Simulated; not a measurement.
# FeP, rocksalt type: from the start to rest

Wanted: the geometry at rest of FeP, rocksalt type (a known structure type filled with other elements, at an estimated volume), relaxing cell and atoms, and its electronic structure there.

All numbers below are computed with an electronic-structure code (DFT, PBE, collinear spin, plane waves, PAW).

### Step 1. The cell

Symmetry: Fm-3m, No. 225, cubic system. The conventional cell has a = 4.921 Å, b = 4.921 Å, c = 4.921 Å, α = 90.00°, β = 90.00°, γ = 90.00°. Fe (site symmetry m-3m) has 6 P at 2.46 Å as nearest neighbours. P (site symmetry m-3m) has 6 Fe at 2.46 Å as nearest neighbours.

Structure file:

```xyz
4
Lattice="2.4605 2.4605 0.0000 -2.4605 2.4605 0.0000 0.0000 0.0000 4.9210" Properties=species:S:1:pos:R:3 pbc="T T T"
Fe    0.0000    0.0000    0.0000
Fe    0.0000    2.4605    2.4605
P     0.0000    0.0000    2.4605
P     0.0000    2.4605    0.0000
```

The first density is read from a saved solution for the starting cell.

### Step 2. The walk to rest

The input, input.yaml:

```yaml
crystal:
  lattice:
    - [2.46051903, 2.46051903, 0.0]
    - [-2.46051903, 2.46051903, 0.0]
    - [0.0, 0.0, 4.92103805]
  atoms:
    - { symbol: Fe, position: [0.0, 0.0, 0.0], spin: 4.0 }
    - { symbol: Fe, position: [0.5, 0.5, 0.5], spin: -4.0 }
    - { symbol: P, position: [0.0, 0.0, 0.5] }
    - { symbol: P, position: [0.5, 0.5, 0.0] }
kpoints:
  mp_grid: { grid: [7, 7, 5], shift: [0, 0, 0] }
magnetization:
  spin_polarized: true
scf:
  occupations: { method: fermi_dirac }
  lower_state_search: "off"
hamiltonian:
  pseudopotentials: { kind: paw }
  xc: pbe
basis:
  ecutwfc: 420
  fft_grid_basis: typed
relax:
  max_steps: 60
  cell: { p_target: 0.0 }
  f_tol: 0.03
output:
  forces: true
  stress: true
  eigenvalues: true
  bader: true
  populations: true
  elf: true
  write_potential: true
  volumetric_format: npy
  dos:
    e_range: [-12, 8]
    de: 0.05
    projected: { site_lists: { Fe: [Fe], P: [P] } }
  write_density: true
checkpoint:
  read: saved_state
```

The run is started by

```
$ dft run input.yaml --threads 2 --pin off --max-ram 4096MiB --backend cpu --events-out ev --progress --plain --runs-dir out
```

The log of the run, shortened:

```text
Warning: checkpoint.read: basis.xc_grid differs: saved 1, current 2 (points along each axis for each point of the dense box; where the key is left out runs that use forces, runs that use the stress, dielectric runs by a finite field, finite-displacement phonons, runs of [...]
Warning: RAYON_NUM_THREADS=2 ignored (pool sized by the plan → 2); use --threads N
[...]
Pseudopotentials: kind: paw
Pseudopotential: Fe, paw, valence charge 16, recommended cutoff 420 eV (normal), Fe.paw
Pseudopotential: P, paw, valence charge 5, recommended cutoff 420 eV (normal), P.paw
Functional definition: PBE
[...]
Crystal: 4 atoms, lattice volume = 59.585 Å³
Basis set: ecut = 420 eV, 1149 PW (Γ), exchange–correlation on 48×48×72 points (8 copies of the dense FFT grid, shifted against one another)
Bands: 30, of which v1, the nominal top of the filled ones, is band 21 counted from 1 (20 counted from 0)
Symmetry: 16 space group operations
Space group: P4/mmm (ITA 123), of the structure as read, at distance tolerance 3.9e-5 Å
Magnetic group: BNS 123.350 (UNI 1010), of the structure as read, at distance tolerance 3.9e-5 Å
k-points: 30 of 245
[...]
Starting moments: Σ|m| = 8 μB on 2 of 4 sites; this step starts from the density that it was given
[...]
the translation (0.5, 0.5, 0.5) carries every atom to within crystal.symmetry.tolerance of an atom of its element with the starting moment reversed, but both spin channels are solved: the run starts from a saved state that isn't shown to keep it, or this solve from the single point that [...]
SCF iter   1: F=—  HF=-10471.993083 eV  |F-HF|=—  |Δ(HF+E_count)|=         —  Δρ=6.34e-3 (↑6.34e-3 ↓6.34e-3)  dr2=5.25e-3  dr2_m=1.23e-2  M=-0.000 μB ∫|m|=5.449 μB  β_m=0.30  ethr=1.45e-5  ⟨swp⟩=2.0  Hψ=10604  notcnv=0
[...]
spin=Collinear: Kerker preconditioning applied to the charge; magnetization (m = ρ↑ − ρ↓) channel mixes plain (no charge-response kernel on spin).
[...]
relax step   1: F+E_penalty+E_count = -10472.11116907 eV  Δ(F+E_penalty+E_count) = +0.000e0 eV  max|allowed force component| = 3.461e-30 eV/Å  Δτ_max = 0.0000 Å  P = -11.192 GPa  Ω = 59.585 Å³  (9 SCF iters, dr2 threshold 1.00e-7 eV, accepted)
[...]
relax step   2: F+E_penalty+E_count = -10472.32940476 eV  Δ(F+E_penalty+E_count) = -2.182e-1 eV  max|allowed force component| = 9.466e-30 eV/Å  Δτ_max = 0.0000 Å  P = -6.218 GPa  Ω = 55.670 Å³  energy of the carried Pulay correction = +1.077e-3 eV  (11 SCF iters, dr2 threshold 4.00e-7 eV, accepted)
[...]
the translation (0.5, 0.5, 0.5) carries every atom to within crystal.symmetry.tolerance of an atom of its element with the starting moment reversed, but both spin channels are solved: the run starts from a saved state that isn't shown to keep it, or this solve from the single point that [...]
spin=Collinear: Kerker preconditioning applied to the charge; magnetization (m = ρ↑ − ρ↓) channel mixes plain (no charge-response kernel on spin).
[...]
SCF iter  11: F=-10472.395393 eV  HF=-10472.395394 eV  |F-HF|=3.23e-7  |Δ(HF+E_count)|=   7.08e-9  Δρ=1.47e-5 (↑1.47e-5 ↓1.09e-5)  dr2=3.29e-7  dr2_m=1.56e-8  M=-0.000 μB ∫|m|=4.209 μB  ethr=2.69e-10  ⟨swp⟩=5.4  Hψ=10175  notcnv=0
[...]
```

### Step 3. The output, continued

The log, continued, shortened:

```text
relax step   3: F+E_penalty+E_count = -10472.39539332 eV  Δ(F+E_penalty+E_count) = -6.599e-2 eV  max|allowed force component| = 8.480e-30 eV/Å  Δτ_max = 0.0000 Å  P = +1.957 GPa  Ω = 51.431 Å³  energy of the carried Pulay correction = +2.328e-3 eV  (11 SCF iters, dr2 threshold 4.00e-7 eV, accepted)
[...]
relax step   5: F+E_penalty+E_count = -10472.40052716 eV  Δ(F+E_penalty+E_count) = -1.073e-4 eV  max|allowed force component| = 5.324e-28 eV/Å  Δτ_max = 0.0000 Å  P = -0.001 GPa  Ω = 52.286 Å³  energy of the carried Pulay correction = +2.068e-3 eV  (7 SCF iters, dr2 threshold 2.53e-7 eV, accepted)
[...]
    - [2.36076769069621, 2.36076769069621, 0.0]
    - [-2.36076769069621, 2.36076769069621, 0.0]
    - [0.0, 0.0, 4.690860212520483]
  atoms:
    - { symbol: Fe, position: [4.772646917798743e-36, -2.2621104260037082e-35, 0.0] }
    - { symbol: Fe, position: [0.49999999999999994, 0.49999999999999994, 0.5000000000000001] }
    - { symbol: P, position: [3.664284470422056e-36, 2.8478226503501805e-35, 0.5000000000000001] }
    - { symbol: P, position: [0.49999999999999994, 0.49999999999999994, 0.0] }
--- Löwdin populations: 4 sites ---
  site symbol       q [e]    m [muB]
     0     Fe     15.5372     1.9876
     1     Fe     15.5372    -1.9876
     2      P      5.2743    -0.0853
     3      P      5.2743     0.0853
  spilling = 0.008974 (of n_electrons = 42.000000)
--- Bader charges: 4 sites ---
  site symbol  charge [e]  shift [e]    m [muB]
     0     Fe      0.5583     0.0088     2.0052
     1     Fe      0.5583     0.0088    -2.0052
     2      P     -0.5583     0.0088    -0.0619
     3      P     -0.5583     0.0088     0.0619
  estimated error of the sums over rays = 4.6e-4 e
```

Wall time 49 s (2 threads of Arm Neoverse V1, shared host); peak memory 0.4 GiB.

The steps of the relaxation:

| step | energy from step 1 (eV/cell) | largest force component (eV/Å) | pressure (GPa) | volume (Å³) |
| --- | --- | --- | --- | --- |
| 1 | 0.0000 | 0.0000 | -11.19 | 59.59 |
| 2 | -0.2182 | 0.0000 | -6.22 | 55.67 |
| 3 | -0.2842 | 0.0000 | 1.96 | 51.43 |
| 4 | -0.2893 | 0.0000 | -0.22 | 52.39 |
| 5 | -0.2894 | 0.0000 | 0.00 | 52.29 |
| 6 | -0.2871 | 0.0000 | 0.02 | 52.29 |

Step 1 is the start. Step 6 repeats the geometry before on a plane-wave basis chosen anew for that cell, so the energy can jump there without any move; the table keeps such jumps.

| input's cell | before | after | change |
| --- | --- | --- | --- |
| a (Å) | 3.480 | 3.339 | -4.1 % |
| b (Å) | 3.480 | 3.339 | -4.1 % |
| c (Å) | 4.921 | 4.691 | -4.7 % |
| volume (Å³/atom) | 14.90 | 13.07 | -12.2 % |

### Step 4. States by energy

States per cell by energy window, from dos.tsv and pdos.tsv (tetrahedra; eV from the Fermi level):

| from | to | total | up | down | Fe d | P p |
| --- | --- | --- | --- | --- | --- | --- |
| -4.5 | -4.0 | 1.94 | 0.97 | 0.97 | 1.08 | 0.79 |
| -4.0 | -3.5 | 2.04 | 1.02 | 1.02 | 1.21 | 0.75 |
| -3.5 | -3.0 | 2.32 | 1.16 | 1.16 | 1.44 | 0.82 |
| -3.0 | -2.5 | 0.98 | 0.49 | 0.49 | 0.67 | 0.28 |
| -2.5 | -2.0 | 1.58 | 0.79 | 0.79 | 1.29 | 0.23 |
| -2.0 | -1.5 | 2.66 | 1.33 | 1.33 | 2.29 | 0.28 |
| -1.5 | -1.0 | 1.87 | 0.94 | 0.94 | 1.41 | 0.36 |
| -1.0 | -0.5 | 1.57 | 0.78 | 0.78 | 1.19 | 0.24 |
| -0.5 | 0.0 | 2.24 | 1.12 | 1.12 | 1.79 | 0.27 |
| 0.0 | 0.5 | 2.58 | 1.29 | 1.29 | 2.02 | 0.32 |
| 0.5 | 1.0 | 1.69 | 0.84 | 0.84 | 1.08 | 0.41 |
| 1.0 | 1.5 | 1.83 | 0.92 | 0.92 | 0.93 | 0.70 |
| 1.5 | 2.0 | 1.08 | 0.54 | 0.54 | 0.47 | 0.47 |
| 2.0 | 2.5 | 0.89 | 0.45 | 0.45 | 0.35 | 0.42 |
| 2.5 | 3.0 | 0.88 | 0.44 | 0.44 | 0.31 | 0.45 |
| 3.0 | 3.5 | 0.56 | 0.28 | 0.28 | 0.19 | 0.30 |

### Step 5. Charges and moments

Gathered by element (positive charge: electrons given up): Löwdin charges also hold the electrons that the projection spills.

| element | atoms | Bader charge (e) | Bader volume (Å³) | Löwdin charge (e) | Bader moment, size (μB) |
| --- | --- | --- | --- | --- | --- |
| Fe | 2 | +0.56 | 10.3 | +0.46 | 2.01 |
| P | 2 | -0.56 | 15.8 | -0.28 | 0.06 |

The Löwdin projection spills 0.9 % of the electrons and depends on the orbitals chosen; where it disagrees with Bader's partition, neither is an observable.

The main site moments: Fe1 up, Fe2 down.

### Step 6. Real-space fields

Maps in the plane spanned by a and b at height 0.500 along c (axes of the input's cell), one cell: a runs left to right (10 points from zero), b bottom to top (10 points), 90° apart. These are the smooth PAW fields, not the true ones near the nuclei.

Valence density. Ten steps from '0' (0.03 e/Å³) to '9' (35.70 e/Å³), finer at the low end (step k begins (100^(k/10) - 1)/99 of the way up):
```
1121101121
2221111122
1111343111
1113686311
0014898410
1113686311
1111343111
2221111122
1121101121
0121101121
```

Spin density. Values in e/Å³, 10 rows by 10 columns:
```
 0.01  0.01  0.02  0.02  0.01  0.00  0.01  0.02  0.02  0.01
 0.03  0.02  0.01 -0.01 -0.05 -0.08 -0.05 -0.01  0.01  0.02
 0.03  0.02 -0.01 -0.06 -0.23 -0.53 -0.23 -0.06 -0.01  0.02
 0.02  0.01 -0.05 -0.23 -1.05 -2.50 -1.05 -0.23 -0.05  0.01
 0.01  0.00 -0.08 -0.53 -2.50 -5.12 -2.50 -0.53 -0.08  0.00
 0.02  0.01 -0.05 -0.23 -1.05 -2.50 -1.05 -0.23 -0.05  0.01
 0.03  0.02 -0.01 -0.06 -0.23 -0.53 -0.23 -0.06 -0.01  0.02
 0.03  0.02  0.01 -0.01 -0.05 -0.08 -0.05 -0.01  0.01  0.02
 0.01  0.01  0.02  0.02  0.01  0.00  0.01  0.02  0.02  0.01
 0.00  0.01  0.03  0.03  0.02  0.01  0.02  0.03  0.03  0.01
```

Atoms within 0.2 Å of the plane, in fractions of a and b: Fe at (0.50, 0.50), P at (0.00, 0.00).

### Step 7. Summary of results

| quantity | value |
| --- | --- |
| moves | 4 |
| energy gained | 72.3 meV/atom |
| largest move | 0.00 Å |
| space group (0.01 Å), before / after | Fm-3m / I4/mmm |
| cell | a = 3.339 Å, b = 3.339 Å, c = 4.691 Å, α = 90.00°, β = 90.00°, γ = 90.00° |
| volume | 13.07 Å³/atom (-12.2 %) |
| pressure at the end | 0.02 GPa |
| formation energy (elements from separate runs) | 0.00 eV/atom |
| character | metal |
| density of states, mean within 0.25 eV of the Fermi level | 4.3 per eV per cell |
| Bader charges | Fe +0.56, P -0.56 e |
| net moment | 0.00 μB per cell |
| largest moment | 2.01 μB on Fe (Bader basin) |

In words: The volume shrank by 12.2 %, and the atoms end where they began within the cell; the energy fell by 72.3 meV per atom. Within 0.01 Å the space group went from Fm-3m to I4/mmm. Bands cross the Fermi level: a metal; within 0.25 eV of the Fermi level the density of states averages 4.3 per eV per cell, mostly Fe d (78 %) and P p (13 %). Set against separate runs on the elements (Fe bcc, P black phosphorus), it forms at 0.00 eV per atom, too near zero to call. Spin sits mostly on Fe (2.01 μB); the arrangement is compensated, with 0.00 μB net per cell.

Keep in mind: one start, so the state may not be the lowest.
